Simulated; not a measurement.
# Structures of Ca3H: which is lowest?

Plane-wave DFT with scalar-relativistic PAW potentials, cutoff 420 eV, Γ-centred meshes chosen by cell and gap, Gaussian smearing with energies taken to zero width. Every cell was relaxed (cell and atoms) in a run of its own, within the symmetry of its start. Functional: PBE.

Relaxed structures (starts from databases or built by putting these elements on another compound's sites):
A. P6_3/mmc, 8 atoms in the computed cell, a = 6.285 Å, c = 8.101 Å; sites (symmetry × multiplicity) Ca -6m2 × 2 + 3m. × 4, H -6m2 × 2; start: built
B. I4/mmm, 4 atoms in the computed cell, a = 4.799 Å, c = 11.925 Å; sites (symmetry × multiplicity) Ca -4m2 × 4 + 4/mmm × 2, H 4/mmm × 2; start: built

**Question.** Rank them by energy. Could pressure change the order?

**Answer.**
| structure | group | E − E(lowest) (meV/atom) | V (Å³/atom) | gap on mesh (eV) |
| --- | --- | --- | --- | --- |
| A | P6_3/mmc | 0.0 | 34.64 | 0.00 |
| B | I4/mmm | 358 | 34.34 | 0.00 |

A is lowest, 358 meV/atom under B. The two lowest differ in volume by under 3 %, too little for a first-order estimate of what pressure does to that pair (other pairs aren't weighed here); with rigid cells even 3 % in favour of the higher one would need about 55 GPa. Other structures may lie lower than all of these, and vibrations aren't counted.

Run times: of two timed runs behind this (PBE cell relaxation; inputs of 4 to 8 atoms), the shorter took 72 s of wall time and the longer 2.1 min, on one thread of Arm Neoverse V1. Launch command: `dft run input.yaml --threads 1 --pin off --max-ram 2560MiB --backend cpu --events-out ev --progress --plain --runs-dir out`. The hosts were shared with other jobs. The program was a development build.
